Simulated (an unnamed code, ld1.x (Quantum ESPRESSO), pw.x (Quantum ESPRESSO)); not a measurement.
# Equation-of-state test of one RRKJ potential (zirconium)

| Item | Value |
| --- | --- |
| Element | zirconium (Zr) |
| Generator | ld1.x (Quantum ESPRESSO) 7.5 |
| Type | norm-conserving RRKJ (Kleinman–Bylander form) |
| Functional | LDA (PW92) |
| Relativity | scalar-relativistic |
| Frozen core | [Kr] |
| Valence charge | 4 |
| Reference configuration | 4d2 5s2 5p0 |
| Partial waves | 5s (bound): rc 3.15 bohr; 4d (bound): rc 1.55 bohr; 5p (bound, empty): rc 3.55 bohr |
| Local potential | the p channel |
| Core correction | Bessel-smoothed model core, default radius (core density twice the valence density) |
| rho0 | 0.01 |

Crystal test: sc Zr in pw.x 7.5, no spin, 12³ k-points, Fermi–Dirac smearing 0.01 Ry, cutoffs 75/300 Ry. The reference is all-electron LAPW (unnamed code) with the same functional, mesh and smearing; V0 and B0 come from Birch–Murnaghan fits to the pressures at five volumes. Errors are pseudo minus all-electron; Δ is the rms difference of the E(V) curves that follow from these fits, minima aligned, over ±6 % about the mean V0. Mesh and smearing are coarse, so the numbers serve the comparison and aren't converged zero-temperature values; the lattice is a test structure that the element need not adopt.

All-electron: a0 = 2.838 Å (V0 = 22.86 Å³/atom), B0 = 76.9 GPa.

Q: How far does the potential miss the all-electron equation of state?

A: mean pressure error (GPa): +15.82. The pressure does not cross zero within the volumes sampled, so no fit is given. The largest radius (3.55 bohr) exceeds half the bond length (2.69 bohr), so the spheres overlap, which is one possible source of error among others. This is a poor potential for the solid.

```
V (Å³/atom)  P all-electron (GPa)  P pseudo (GPa)
     21.818                  3.91           22.64
     22.392                  1.66           18.79
     22.966                 -0.34           15.34
     23.540                 -2.13           12.25
     24.114                 -3.72            9.47
```

Q: At the middle volume, how do free energy and pressure move when the wave cutoff is lowered (ecutrho kept at four times it)?

A:

```json
{"cutoff (Ry)": "34", "shift of F (meV/atom)": "+39.9", "shift of P (GPa)": "-0.58"}
{"cutoff (Ry)": "45", "shift of F (meV/atom)": "+30.3", "shift of P (GPa)": "+0.04"}
{"cutoff (Ry)": "60", "shift of F (meV/atom)": "+10.0", "shift of P (GPa)": "-0.25"}
```

The run at the middle volume (84 k-points, 6 iterations) took about 7.5 s on one core of a shared host (Neoverse-V2, 96 threads, 742 GiB, load 61).
